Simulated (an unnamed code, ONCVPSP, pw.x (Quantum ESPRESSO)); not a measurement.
**magnesium (Mg): does the ONCV potential hold in the solid?**

```
Element                 : magnesium
Generator               : ONCVPSP 4.0.1
Type                    : optimised norm-conserving Vanderbilt (ONCV)
Functional              : PBEsol
Relativity              : scalar-relativistic
Frozen core             : [Ne]
Valence charge          : 2
Reference configuration : 3s2
Partial waves           : 3s: rc 2.85 bohr, ncon 4, nbas 8, qcut 2.4 1/bohr, 2 projectors, debl 1.7 Ha; p scattering state at 0.04 Ha: rc 2.25 bohr, ncon 4, nbas 8, qcut 3.5 1/bohr, local; d scattering state at 0.29 Ha: rc 2.60 bohr, ncon 4, nbas 7, qcut 3.8 1/bohr, 2 projectors, debl 0.7 Ha
Local potential         : the p channel
Core correction         : Teter function fitted to the true core (icmod 2), fcfact 0.75
```

Crystal test: diamond Mg in pw.x 7.5, no spin, 8³ k-points, Fermi–Dirac smearing 0.01 Ry, cutoffs 50/200 Ry. The reference is all-electron LAPW (unnamed code) with the same functional, mesh and smearing; V0 and B0 come from Birch–Murnaghan fits to the pressures at five volumes. Errors are pseudo minus all-electron; Δ is the rms difference of the E(V) curves that follow from these fits, minima aligned, over ±6 % about the mean V0. Mesh and smearing are coarse, so the numbers serve the comparison and aren't converged zero-temperature values; the lattice is a test structure that the element need not adopt.

| V (Å³/atom) | P all-electron (GPa) | P pseudo (GPa) |
| --- | --- | --- |
| 37.049 | 0.66 | 0.56 |
| 38.024 | 0.30 | 0.21 |
| 38.999 | -0.01 | -0.09 |
| 39.974 | -0.29 | -0.36 |
| 40.949 | -0.54 | -0.60 |

All-electron: a0 = 6.780 Å (V0 = 38.96 Å³/atom), B0 = 11.9 GPa.

Pseudopotential: mean pressure error (GPa): -0.08; a0 (Å): 6.764; a0 error (%): -0.23; B0 error (%): +0.0; Δ (meV/atom): 0.7.

**Question.** At the middle volume, how do free energy and pressure move when the wave cutoff is lowered (ecutrho kept at four times it)?

**Answer.**

| cutoff (Ry) | shift of F (meV/atom) | shift of P (GPa) |
| --- | --- | --- |
| 22 | +4.5 | -0.02 |
| 30 | +3.4 | -0.00 |
| 40 | +0.7 | -0.02 |

The run at the middle volume (29 k-points, 7 iterations) took about 9.1 s on one core of a shared host (Intel(R) Xeon(R) 6975P-C, 192 threads, 1512 GiB, load 62).
